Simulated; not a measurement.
input.yaml

```yaml
crystal:
  lattice:
    - [2.4179563239, 0.0, 0.0]
    - [-1.208978162, 2.0940116018, 0.0]
    - [0.0, 0.0, 3.9613999859]
  atoms:
    - { symbol: Cu, position: [0.3333333333, 0.6666666667, 0.25] }
    - { symbol: Cu, position: [0.6666666667, 0.3333333333, 0.75] }
hamiltonian:
  xc: lda
  pseudopotentials:
    kind: paw
    paw:
      Cu: "pseudopotentials/Cu.paw"
basis:
  ecutwfc: 420
  fft_grid_basis: typed
kpoints:
  mp_grid: { grid: [16, 16, 9], shift: [0, 0, 0] }
magnetization:
  spin_polarized: false
scf:
  occupations: { method: fermi_dirac, width: 0.1 }
  lower_state_search: "off"
output:
  stress: true
```

Terminal output

```
Warning: the record states the generating functional pbe (its physics header spells it `PBE`), which answers neither for hamiltonian.xc's functional nor for the lda family's — results may be inconsistent (PPs are generated against a specific XC)
Engine: dft, aarch64-unknown-linux-gnu
Pseudopotentials: kind: paw
Pseudopotential: Cu, paw, valence charge 19, recommended cutoff 420 eV (normal) 
Functional definition: SPW92
  exchange = slater_x
  correlation = pw_c
Crystal: 2 atoms, lattice volume = 20.057 Å³
Basis set: ecut = 420 eV, 379 PW (Γ)
Bands: 23, of which v1, the nominal top of the filled ones, is band 19 counted from 1 (18 counted from 0)
Symmetry: 24 space group operations
Space group: P63/mmc (ITA 194), of the structure as read, at distance tolerance 2.7e-5 Å
k-points: 150 of 2304
Non-local potential: Cu, projectors of the file, l = 0: 3, l = 1: 2, l = 2: 3, l = 3: 1
PAW form: soft (Blöchl's): semilocal exchange-correlation on the pseudo side does not see the compensation charge
PAW frozen core: Cu, regenerated for the run's functional, and the local potential with it (the file was generated under x = pbe(κ = 0.804, μ = 0.2195149727645171), c = pbe(β = 0.06672455060314922))
PAW one-centre angular grid: Cu, 590 points (default); XC on 64 Gauss nodes
Initial density: superposition of atomic densities (neutral atoms: chi_scale 0, normalization atom), corrected by the library's trained network
Initial wavefunctions: pseudopotential atomic-orbital guess
Functional: x = slater, c = lda
SCF iter   1: F=—  HF=-13111.351137 eV  |F-HF|=—  |Δ(HF+E_count)|=         —  Δρ=2.48e-2  dr2=5.39e-2  ethr=1.77e-3  ⟨swp⟩=5.6  Hψ=13169  notcnv=0
SCF iter   2: F=—  HF=-13111.337300 eV  |F-HF|=—  |Δ(HF+E_count)|=   1.38e-2  Δρ=4.86e-3  dr2=1.68e-3  ethr=1.42e-4  ⟨swp⟩=2.2  Hψ=6497  notcnv=0  defer=5
SCF iter   3: F=—  HF=-13111.336899 eV  |F-HF|=—  |Δ(HF+E_count)|=   4.01e-4  Δρ=1.82e-3  dr2=2.09e-4  ethr=4.42e-6  ⟨swp⟩=1.3  Hψ=3506  notcnv=0  defer=5
SCF iter   4: F=—  HF=-13111.336811 eV  |F-HF|=—  |Δ(HF+E_count)|=   8.79e-5  Δρ=1.19e-4  dr2=1.11e-6  ethr=5.51e-7  ⟨swp⟩=2.1  Hψ=5401  notcnv=0  defer=5
SCF iter   5: F=—  HF=-13111.336816 eV  |F-HF|=—  |Δ(HF+E_count)|=   4.67e-6  Δρ=5.16e-6  dr2=1.69e-9  ethr=2.91e-9  ⟨swp⟩=2.4  Hψ=5670  notcnv=0  defer=5
SCF iter   6: F=-13111.336816 eV  HF=-13111.336816 eV  |F-HF|=9.09e-12  |Δ(HF+E_count)|=  3.97e-10  Δρ=6.92e-7  dr2=2.66e-11  ethr=4.44e-12  ⟨swp⟩=2.5  Hψ=12575  notcnv=0
SCF 1 converged in 6 iterations: F = -13111.336816 eV  dr2 = 2.66e-11
SCF converged after 6 iterations
Free energy (F): -13111.336816 eV
Harris-Foulkes:  -13111.336816 eV  (|F-HF|=9.09e-12)
Internal energy: -13111.316343 eV  (E = F + TS)
E sigma→0 (E₀):  -13111.326579 eV
Entropy (-TS):   -0.020473 eV (-10.236 meV/atom)
Fermi energy:    20.142993 eV
--- Per-component energies (eV) ---
  E_band       = -601.381456
  E_kinetic    = 605.886976
  E_local      = -7494.754226  (includes V_loc(G=0)·N_el)
  E_nonlocal   = 786.040634
  E_hartree    = 3317.404018
  E_xc         = -181.566765
  E_vxc        = -235.536258  (∫ρ·V_xc dr)
  E_paw        = -3183.248740  (= ΣΔE_a)
  E_vpaw       = -897.826787  (= ΣTr[D̂ρ^β])
  E_aug_tail   = 0.000591  (compensation charges beyond the density's cutoff)
  E_ewald      = -6961.978151
  E_core_change = 0.899320  (= ΣΔE_core)
  E_smearing   = -0.020473  (= −TS)
  E_closure    = -0.000000  (closes the sum)
  Σ components = -13111.336816   (vs F -13111.336816, Δ=0.00e0)
--- Stress (GPa, compression-positive) ---
       19.295463      -0.000000       0.000000
       -0.000000      19.295463       0.000000
        0.000000       0.000000      19.000081
  P = ⅓ Tr σ = 19.1970 GPa (191.970 kbar)
```

Timing: the run behind this (2 atoms in its input) took 1.7 s (wall time) on 2 threads (processor not recorded). The program was a development build.
